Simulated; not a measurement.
**Field gradients at the nuclei in LiH6NO6**

The cell is an entry of the Crystallography Open Database (COD), its atoms then relaxed with PBE in this cell.

```yaml
crystal:
  lattice:
    - [3.40090, -6.35660, 0.00000]
    - [3.40090, 6.35660, 0.00000]
    - [0.00000, 0.00000, 5.99900]
  atoms:
    - { symbol: Li, position: [0.00000, 0.00000, 0.00000] }
    - { symbol: Li, position: [0.00000, 0.00000, 0.50000] }
    - { symbol: H, position: [0.79281, 0.62985, 0.25000] }
    - { symbol: H, position: [0.20719, 0.37015, 0.75000] }
    - { symbol: H, position: [0.62985, 0.79281, 0.75000] }
    - { symbol: H, position: [0.37015, 0.20719, 0.25000] }
    - { symbol: H, position: [0.65255, 0.73391, 0.25000] }
    - { symbol: H, position: [0.34745, 0.26609, 0.75000] }
    - { symbol: H, position: [0.73391, 0.65255, 0.75000] }
    - { symbol: H, position: [0.26609, 0.34745, 0.25000] }
    - { symbol: H, position: [0.31420, 0.68580, 0.12005] }
    - { symbol: H, position: [0.68580, 0.31420, 0.62005] }
    - { symbol: H, position: [0.68580, 0.31420, 0.87995] }
    - { symbol: H, position: [0.31420, 0.68580, 0.37995] }
    - { symbol: N, position: [0.77640, 0.22360, 0.25000] }
    - { symbol: N, position: [0.22360, 0.77640, 0.75000] }
    - { symbol: O, position: [0.80775, 0.77339, 0.25000] }
    - { symbol: O, position: [0.19225, 0.22661, 0.75000] }
    - { symbol: O, position: [0.77339, 0.80775, 0.75000] }
    - { symbol: O, position: [0.22661, 0.19225, 0.25000] }
    - { symbol: O, position: [0.82400, 0.17600, 0.06669] }
    - { symbol: O, position: [0.17600, 0.82400, 0.56669] }
    - { symbol: O, position: [0.17600, 0.82400, 0.93331] }
    - { symbol: O, position: [0.82400, 0.17600, 0.43331] }
    - { symbol: O, position: [0.36119, 0.63881, 0.25000] }
    - { symbol: O, position: [0.63881, 0.36119, 0.75000] }
    - { symbol: O, position: [0.67578, 0.32422, 0.25000] }
    - { symbol: O, position: [0.32422, 0.67578, 0.75000] }
```

Atoms are numbered from 1 in the order listed; like atoms form one site, named after its first atom.

Method: Kohn–Sham DFT, r2SCAN, plane waves and PAW, scalar-relativistic, 500 eV cutoff, Γ-centred 4×4×4 k-points, Fermi–Dirac smearing 0.02 eV.

V_zz is the principal component of the electric field gradient with the largest magnitude, η = (V_xx − V_yy)/V_zz and C_Q = eQV_zz/h. Directions are in the Cartesian axes of the cell vectors above, for the atom listed; none is given where the gradient is under 0.02 or η is above 0.95.

Question: What field gradients does the calculation give at each kind of site?

Answer: 

| site | first atom | first shell | V_zz (10²¹ V/m²) | η | direction of V_zz (x, y, z) |
| --- | --- | --- | --- | --- | --- |
| Li | 1 | 6 O at 2.08–2.27 Å | 0.18 | 0.22 | 0.00 1.00 0.10 |
| H3 | 3 | 1 O at 0.98 Å; also 1 O at 1.87 Å | 3.66 | 0.13 | 0.53 0.85 0.00 |
| H7 | 7 | 1 O at 0.99 Å; also 1 O at 1.81 Å | 3.16 | 0.14 | -0.65 0.76 0.00 |
| H11 | 11 | 1 O at 0.98 Å; also 2 O at 2.08–2.22 Å | 3.59 | 0.10 | 0.00 -0.59 0.81 |
| N | 15 | 3 O at 1.26–1.28 Å | -0.37 | 0.63 | 1.00 0.00 0.00 |
| O17 | 17 | 2 H at 0.98–0.99 Å, 2 Li at 2.08 Å | -14.40 | 0.78 | 0.00 0.00 1.00 |
| O21 | 21 | 1 N at 1.26 Å, 1 Li at 2.27 Å; also 1 H at 2.08 Å | 21.5 | 0.86 | 0.00 0.47 0.88 |
| O25 | 25 | 2 H at 0.98 Å, angle 105°; also 2 H at 1.81 Å | -13.69 | 0.79 | 1.00 0.00 0.00 |
| O27 | 27 | 1 N at 1.28 Å; also 2 H at 1.87 Å | 22.8 | 0.75 | 0.00 1.00 0.00 |

At H3, H7 and H11 V_zz points along its bond to O (within 2°) in each case. At N V_zz stands upright on the plane through its three neighbours (within 1°). At O27 V_zz points along its bond to N (within 1°).

The largest force is 0.7 eV/Å, so the atoms aren't at the calculated equilibrium and relaxing them would move these values. With these PAW files V_zz is typically within 2 to 3 % of all-electron values, but misses above 10 % occur on Li. The lattice is static: at room temperature water may turn and average the couplings of its hydrogen. The entry's hydrogen positions were far off; the other atoms hardly move on relaxation.

Hardware: 1 thread of Arm Neoverse V1 (aarch64; 8 cores open to the job, memory cap 3.0 GiB, no GPU), a shared host with a load of 0.4 a core. Wall time 85 s, CPU time 85 s, peak memory 1.2 GiB.
